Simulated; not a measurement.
## Charge transition levels of Al started on a C site in diamond

Supercell of 216 atoms (a = 10.661 Å, b = 10.661 Å, c = 10.661 Å, α = 90.00°, β = 90.00°, γ = 90.00°), the single k point (¼, ¼, ¼) without its symmetry partners, the program with PAW and plane waves, without spin–orbit coupling. Each charge state was relaxed with PBEsol; where several starts ran, each row takes the lowest. The valence top and gap of the host come from its small cell on a dense mesh, with the band extrema sought between the mesh points, lined up by the mean potential. Energies hold the monopole and alignment terms (assumed dielectric constant 5.7) and put the Fermi level at the host's valence top.

PBEsol (host gap 4.03 eV):

```
charge  energy less that of q = 0 (eV)  moment (μB)  nearest atoms to the placed atom or the middle of the vacant sites (Å)
     0                           0.000          1.0                                          C 1.77, C 1.78, C 1.79, C 1.80
    −1                           0.690  0 (no spin)                                          C 1.77, C 1.78, C 1.78, C 1.78
```

**Question.** Where do the PBEsol transition levels lie? A level (q/q′) is [E(q′) − E(q)]/(q − q′).

**Answer.** Among the charges computed, from the valence top: (0/−1) at 0.69 eV.

Timing: 5 of the runs behind this took 0.7 to 35 s of wall time each (median 15 s), on 7 to 8 threads of Arm Neoverse V2 (where recorded), plus one NVIDIA GB300 GPU for 3 of the runs. Some machines were shared, and the program was a development build.
